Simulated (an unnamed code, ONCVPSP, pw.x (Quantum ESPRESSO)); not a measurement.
**pw.x on fcc Si: one setting changed**

Potential: optimised norm-conserving Vanderbilt (ONCV), ONCVPSP 4.0.1.1 (patched build), PBE; core [Ne], reference 3s2 3p2; waves: 3s: rc 1.80 bohr, ncon 4, nbas 9, qcut 3.5 1/bohr, 1 projector; 3p: rc 1.75 bohr, ncon 4, nbas 7, qcut 4.4 1/bohr, 2 projectors, debl 1.9 Ha; d scattering state at 0.33 Ha: rc 1.50 bohr, ncon 4, nbas 8, qcut 5.4 1/bohr, 1 projector; local part: polynomial inside 1.05 bohr (lpopt 5, dvloc0 0 Ha); core correction: Teter function fitted to the true core (icmod 2), fcfact 0.45.

The reference run (k-mesh 15³, cutoffs 145/580 Ry, Fermi–Dirac 0.01 Ry, mixing_beta 0.4, conv_thr 1e-9, no spin) gives -0.12 GPa at 14.425 Å³/atom, where all-electron LAPW gives 0.32 GPa. This run, with its own iteration cap, changes mixing_beta to 0.7.

```
&control
  calculation='scf', prefix='x', pseudo_dir='./', outdir='./tmp', tstress=.true., disk_io='none'
/
&system
  ibrav=0, nat=1, ntyp=1, ecutwfc=145, ecutrho=580, nbnd=9,
  occupations='smearing', smearing='fd', degauss=0.01
/
&electrons
  conv_thr=1e-09, mixing_beta=0.7, electron_maxstep=60
/
ATOMIC_SPECIES
Si 1.0 Si.UPF
CELL_PARAMETERS angstrom
  0.00000000 1.93209559 1.93209559
  1.93209559 0.00000000 1.93209559
  1.93209559 1.93209559 0.00000000
ATOMIC_POSITIONS crystal
Si 0.0000 0.0000 0.0000
K_POINTS automatic
15 15 15 0 0 0
```

```bash
pw.x < Si.scf.in > Si.scf.out
```

Problem. How does the run end?

Solution. It converges in 5 iterations; the free energy moves by +0.0 meV/atom and the pressure by +0.00 GPa. The result is that of the reference run.

```
Message from routine setup:
     using ibrav=0 with symmetry is DISCOURAGED, use correct ibrav instead
     lattice parameter (alat)  =       5.1635  a.u.
     unit-cell volume          =      97.3447 (a.u.)^3
     number of electrons       =         4.00
     number of Kohn-Sham states=            9
     kinetic-energy cutoff     =     145.0000  Ry
     charge density cutoff     =     580.0000  Ry
     scf convergence threshold =      1.0E-09
     Exchange-correlation= PBE
     number of k points=   120  Fermi-Dirac smearing, width (Ry)=  0.0100
     iteration #  1     ecut=   145.00 Ry     beta= 0.70
     total energy              =      -9.91964810 Ry
     estimated scf accuracy    <       0.00415723 Ry
     iteration #  2     ecut=   145.00 Ry     beta= 0.70
     total energy              =      -9.91980941 Ry
     estimated scf accuracy    <       0.00015834 Ry
     iteration #  3     ecut=   145.00 Ry     beta= 0.70
     total energy              =      -9.91981936 Ry
     estimated scf accuracy    <       0.00000112 Ry
     iteration #  4     ecut=   145.00 Ry     beta= 0.70
     total energy              =      -9.91981956 Ry
     estimated scf accuracy    <          2.7E-09 Ry
     iteration #  5     ecut=   145.00 Ry     beta= 0.70
     the Fermi energy is    10.7617 ev
!    total energy              =      -9.91981956 Ry
     estimated scf accuracy    <          8.2E-11 Ry
     smearing contrib. (-TS)   =      -0.00202689 Ry
     The total energy is F=E-TS. E is the sum of the following terms:
     one-electron contribution =       4.74618891 Ry
     hartree contribution      =       0.03019516 Ry
     xc contribution           =      -4.64827823 Ry
     ewald contribution        =     -10.04589850 Ry
     convergence has been achieved in   5 iterations
          total   stress  (Ry/bohr**3)                   (kbar)     P=       -1.14
     Message from routine punch:
     Nothing written, as per user request (disk_io='none')
```

The run took about 25 s on one core of a shared host (Neoverse-V2, 96 threads, 742 GiB, load 36).

Quantum ESPRESSO was version 7.5.
